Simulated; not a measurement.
## Two states of CrBrO

```
Cr O Br
1.0
     3.73728    0.01348    0.02800
     0.01128    3.12022   -0.01777
     0.06059   -0.04598    8.07252
Cr O Br
2 2 2
Direct
  0.21515 0.21985 0.11658
  0.63982 0.73355 0.87975
  0.22209 0.77158 0.94715
  0.72296 0.19164 0.04561
  0.23005 0.71313 0.31587
  0.73088 0.27948 0.69168
```

Level: r2SCAN; 500 eV; 5×6×3 (shifted by 0.5, 0.5, 0 steps) mesh; fermi-dirac occupations (width 0.1 eV); the program, fixed geometry.

State A: Cr1 up, Cr2 up (collinear spin). State B: Cr1 up, Cr2 down (collinear spin).

Problem. Which state is lower, and how do they differ?

Solution. State B is lower by 5.1 meV an atom at zero smearing.

| state | free energy (meV/atom) | largest moment in a small sphere (μB) | net moment (μB/cell) | gap on mesh (eV) | pressure (GPa) | largest force (eV/Å) |
| --- | --- | --- | --- | --- | --- | --- |
| A | 5.0 | 2.40 | 6.00 | 0.93 | 26.9 | 8.08 |
| B | 0.0 | 2.28 | 0.00 | 1.11 | 26.1 | 7.91 |

Origin: a strained cell with displaced atoms, so it need not be a known compound. Caveats: an odd or shifted mesh can miss the band edges, so this level's true gap may be smaller; atoms or cell far from equilibrium.

Run times: of two timed runs behind this (inputs of 6 atoms), the shorter took 2.5 min of wall time and the longer 2.6 min, on one thread (processor not recorded). The program was a development build.
